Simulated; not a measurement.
# BAs: band gap under strain

How does strain move the band edges of BAs in the zincblende structure, and do the functionals agree on it? States: -0.5 % strain along x alone; +3.2 % equal strain in all directions; -3.8 % shear in the xy plane.

The runs shown are made with an electronic-structure code. PAW datasets, plane waves. The values are computed, spin-unpolarised, and not measurements.

### 1 Starting point

The unstrained cell was relaxed with r2SCAN; in each strained cell the atoms were relaxed again with r2SCAN. Names of k-points are those of the unstrained zone, where strain can split equivalent points. First state: -0.5 % strain along x alone.

It is tetragonal, I-4m2 (No. 119); a = 3.383 Å, c = 4.760 Å in the conventional setting, 13.62 Å³ an atom. B has 4 As at 2.07 Å; As has 4 B at 2.07 Å.

Coordinates:

```cif
data_structure
_symmetry_space_group_name_H-M 'P 1'
_symmetry_Int_Tables_number 1
_cell_length_a 3.3826
_cell_length_b 3.3742
_cell_length_c 3.3742
_cell_angle_alpha 60.166
_cell_angle_beta 59.917
_cell_angle_gamma 59.917
_cell_volume 27.23
loop_
_atom_site_label
_atom_site_type_symbol
_atom_site_fract_x
_atom_site_fract_y
_atom_site_fract_z
_atom_site_occupancy
B1 B 0.00000 0.00000 0.00000 1
As1 As 0.25000 0.25000 0.25000 1
```

### 2 -0.5 % strain along x alone: PBE

Input file input.yaml:

```yaml
crystal:
  lattice:
    - [0.0, 2.3918676038, 2.3918676038]
    - [2.3799082657, 0.0, 2.3918676038]
    - [2.3799082657, 2.3918676038, 0.0]
  atoms:
    - { symbol: B, position: [0.0, 0.0, 0.0] }
    - { symbol: As, position: [0.25, 0.25, 0.25] }
kpoints:
  mp_grid: { grid: [10, 10, 10] }
  band_path:
    path:
      - [0.0, 0.0, 0.0]
      - [-0.5, -0.5, 0.0]
      - [-0.375, -0.375, 0.25]
      - [-0.375, 0.0, 0.375]
      - [0.0, 0.0, 0.5]
      - [-0.5, -0.25, 0.25]
      - [0.0, 0.398437, 0.398438]
    npoints: 1
hamiltonian:
  xc: pbe
scf:
  occupations: { method: fermi_dirac, width: 0.02 }
  n_extra_bands: 4
output:
  forces: true
  stress: true
  eigenvalues: true
```

Run with:

```sh
dft run input.yaml --threads 4 --pin off --max-ram 3686MiB --backend cpu --events-out ev --progress --plain --runs-dir out
```

The runs that follow: -0.5 % strain along x alone: r2SCAN; -0.5 % strain along x alone: HSE06; +3.2 % equal strain in all directions: PBE; +3.2 % equal strain in all directions: r2SCAN; +3.2 % equal strain in all directions: HSE06; -3.8 % shear in the xy plane: PBE; -3.8 % shear in the xy plane: r2SCAN; -3.8 % shear in the xy plane: HSE06.

**Question.** What will these runs give?

The runs gave:

Least gap in eV (negative: overlap):

```
                                state   PBE  r2SCAN  HSE06
          -0.5 % strain along x alone  1.11    1.29   1.75
+3.2 % equal strain in all directions  1.28    1.46   1.92
         -3.8 % shear in the xy plane  0.91    1.09   1.55
```

Where both were run, the HSE06 gap lies +0.64 eV from PBE's, each on its own k points. In PBE the gap is least under -3.8 % shear in the xy plane (0.91 eV) and largest under +3.2 % equal strain in all directions (1.28 eV).

Wall times with 2 atoms in the input: PBE single point (3 runs), 1.6 to 3.5 s each; r2SCAN single point (3 runs), 3.1 to 7.6 s each; HSE06 single point (3 runs), 35 to 41 s each. They ran on 4 threads of Arm Neoverse N1. Each time covers all that its run computed. The hosts were shared with other jobs. The program was a development build.
